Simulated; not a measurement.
## What DFT gives for HfFe6Ge6

```
CELL_PARAMETERS angstrom
2.46526 4.46088 -0.00542
-2.57424 4.52380 -0.09602
0.14519 -0.09385 7.86251
ATOMIC_POSITIONS crystal
Hf 0.94626 0.02696 0.97776
Ge 0.31873 0.34390 0.50755
Ge 0.62618 0.70082 0.51149
Ge 0.30820 0.37272 0.01932
Ge 0.70120 0.69181 0.99921
Ge 0.96665 0.00478 0.35437
Ge 0.97044 0.98716 0.62624
Fe 0.47575 0.50387 0.26018
Fe 0.50427 0.97774 0.24902
Fe 0.98522 0.50494 0.22883
Fe 0.02647 0.47022 0.72521
Fe 0.52502 0.98949 0.73848
Fe 0.50575 0.44399 0.78821
```

The numbers come from plane-wave PAW DFT: PBE, no spin polarisation, 420 eV, 4×4×3 (shifted by 0, 0.5, 0.5 steps) k points, fermi-dirac occupations (width 0.1 eV). Nothing was relaxed.

**Contacts.** Ge–Fe at 2.12 Å: least valence density 0.73 e/Å³ and ELF 0.42 there. Ge–Ge at 2.14 Å: least valence density 0.80 e/Å³ and ELF 0.72 there. Fe–Fe at 2.33 Å: least valence density 0.48 e/Å³ and ELF 0.32 there. These are pseudo-fields; inside the PAW spheres they differ from the all-electron ones.
**Formation energy.** 0.11 eV an atom against the elements' usual phases (free molecules for gases, crystals otherwise, with no correction for O₂ or N₂), so at this geometry it isn't bound against them. Relaxing would lower it.
**Electronic structure.** It is a metal, with about 19 states/eV a cell as the mean within 0.25 eV of the Fermi level, mostly Fe d (88 %).
**Stress.** The pressure is 5.4 GPa (compression positive), so with the atoms held at these fractions the cell would first expand; the forces are large, so a full relaxation may end otherwise. The principal stresses -3.7, 3.2, 16.6 GPa differ, so its shape would change too.
**Forces.** The largest is on Ge6: 5.78 eV/Å, components (-0.01, 0.62, -5.74). It makes 176° with the line to a nearest neighbour, Ge7 at 2.14 Å, pointing away from it.

Origin: a strained cell with displaced atoms, so it need not be a known compound. Caveats: no spin polarisation, so a magnetic state may lie lower; the k mesh is coarse if the cell is a metal; atoms or cell far from equilibrium.

Cost: the run behind this (13 atoms in its input) took 1.8 min on 2 threads (processor not recorded). The program was a development build.
